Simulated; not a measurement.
## CuP₂H₄O₄ — ⁶⁵Cu nuclear quadrupole resonance

Cell: a measured structure from the Crystallography Open Database (COD), its atoms then relaxed with PBE in this cell.

Space group P2_1/c (No. 14); a = 7.2079, b = 5.3216, c = 6.2121 Å, β = 98.71°.

| site | Wyckoff | site symmetry | x | y | z |
| --- | --- | --- | --- | --- | --- |
| Cu | 2a | -1 | 0.0000 | 0.0000 | 0.0000 |
| H3 | 4e | 1 | 0.4332 | 0.4768 | 0.3021 |
| H7 | 4e | 1 | 0.2977 | 0.5745 | 0.9635 |
| P | 4e | 1 | 0.2637 | 0.4512 | 0.1552 |
| O15 | 4e | 1 | 0.2381 | 0.1680 | 0.1123 |
| O19 | 4e | 1 | 0.1043 | 0.6006 | 0.2344 |

One atom of each set is listed.

Method: Kohn–Sham DFT, PBEsol, plane waves and PAW, scalar-relativistic, 420 eV cutoff, Γ-centred 5×6×6 k-points, Fermi–Dirac smearing 0.05 eV.

⁶⁵Cu: I = 3/2, Q = -204.0 mb (year-2017 value). Static lattice, zero field.

Problem. At which frequencies do the ⁶⁵Cu NQR lines lie?

Solution. For I = 3/2 there is one line, ν = (|C_Q|/2)(1 + η²/3)^½.

```csv
site,atoms,V_zz (10²¹ V/m²),C_Q (MHz),η,line frequencies (MHz)
Cu,2,-9.76,48.1,0.15,24.2
```

Problem. And for ⁶³Cu (I = 3/2, Q = -220.0 mb) on Cu?

Solution. C_Q scales with Q to 51.9 MHz, with lines at 26.1 MHz.

The largest force is 0.4 eV/Å, so the atoms aren't at the calculated equilibrium and relaxing them would move these values. The run finds no gap above 0.1 eV (a metal, or nearly one), so the gradients can move by 10 % or more with the k-mesh. Semilocal functionals can leave a metal where correlation in the d or f shell opens a gap in the real compound, and that would change the values at and beside Cu. The entry's hydrogen positions were far off; the other atoms hardly move on relaxation.

Cost: the run behind this (22 atoms in its input) took 77 s of wall time on 2 threads of Arm Neoverse V1, with a peak memory of 1.1 GiB. Launch command: `dft run input.yaml --threads 2 --pin off --max-ram 5120MiB --backend cpu --events-out ev --progress --plain --runs-dir out`. The host was shared, so the time is rough. The program was a development build.
